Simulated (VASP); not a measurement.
Wanted: the native input for a VASP 6.6.1 run.

| Property | Result |
| --- | --- |
| Task | relaxation of cell and atoms |
| Functional | LDA |
| Potentials or basis | VASP PAW LDA potentials, release 64 (Sn_d, Se, S) |
| Cutoff | 300 eV |
| k mesh | 5 × 5 × 3 |
| Occupations | gaussian, width 0.02 eV |
| Spin | no spin polarisation |
| Further INCAR settings | ALGO = Normal; EDIFF = 1e-06; IBRION = 2; EDIFFG = -0.01; NSW = 40; ISIF = 3 |

The structure of SnSeS lies in POSCAR:

```
SnSeS
1.0
    3.7554379800      0.0000000000      0.0000000000
   -1.8777189900      3.2523046900      0.0000000000
    0.0000000000      0.0000000000      6.3663707400
Sn Se S
1 1 1
Direct
    0.0000000000      0.0000000000      0.0000000000
    0.3333333300      0.6666666700      0.2346534700
    0.6666666700      0.3333333300      0.7653465300
```

The cell comes from a database or a generator and needn't be the stable form of this composition.

One way to write it, as run:

INCAR

```
SYSTEM = SnSeS
PREC     = Accurate       ! precision mode
ENCUT    = 300            ! plane-wave cutoff, eV
EDIFF    = 1E-6           ! SCF threshold, eV
ISMEAR   = 0              ! smearing method
SIGMA    = 0.02           ! smearing width, eV
LREAL    = .FALSE.        ! projectors in reciprocal space
LASPH    = .TRUE.         ! aspherical terms in the spheres
NELM     = 100            ! most SCF steps
ALGO     = Normal         ! electronic algorithm
ISIF     = 3              ! what is computed and relaxed
LWAVE    = .FALSE.        ! write WAVECAR
LCHARG   = .FALSE.        ! write CHGCAR
IBRION   = 2              ! ionic algorithm
NSW      = 40             ! ionic steps
EDIFFG   = -0.01          ! ionic threshold
```

KPOINTS

```
Automatic mesh
0
G
  5 5 3
  0 0 0
```

Potentials or basis: VASP PAW LDA potentials, release 64 (Sn_d, Se, S).

Run with:

```bash
$ cat potpaw_LDA.64/Sn_d/POTCAR potpaw_LDA.64/Se/POTCAR potpaw_LDA.64/S/POTCAR > POTCAR
$ mpirun -np 1 vasp_std > vasp.out
```

It gave:

* Relaxed volume: 23.28 Å³/atom
* Relaxed cell: a = 3.719 Å, b = 3.719 Å, c = 5.832 Å, α = 90.00°, β = 90.00°, γ = 120.00°
* Space group after relaxing (to 0.05 Å): P3m1 (No. 156)
* Energy gained by relaxing: 34.2 meV/atom
* Ionic steps: 24
* Pressure after relaxing: 0.0 GPa
* Largest force after relaxing: 0.006 eV/Å
* Band gap on the k mesh: 0.74 eV, indirect (least direct gap 1.13 eV)

Caveat: the cutoff is under 1.25 times the usual one of these potentials, so pressure, stress and relaxed cells hold a basis-set (Pulay) error; spin-orbit coupling is left out, which moves the levels of the heavy elements; an odd mesh through Γ misses points on the zone boundary, where band edges often lie.

Wall time 35 s on 1 thread of Intel(R) Xeon(R) 6975P-C (Granite Rapids), on a shared host, peak memory 0.14 GiB.
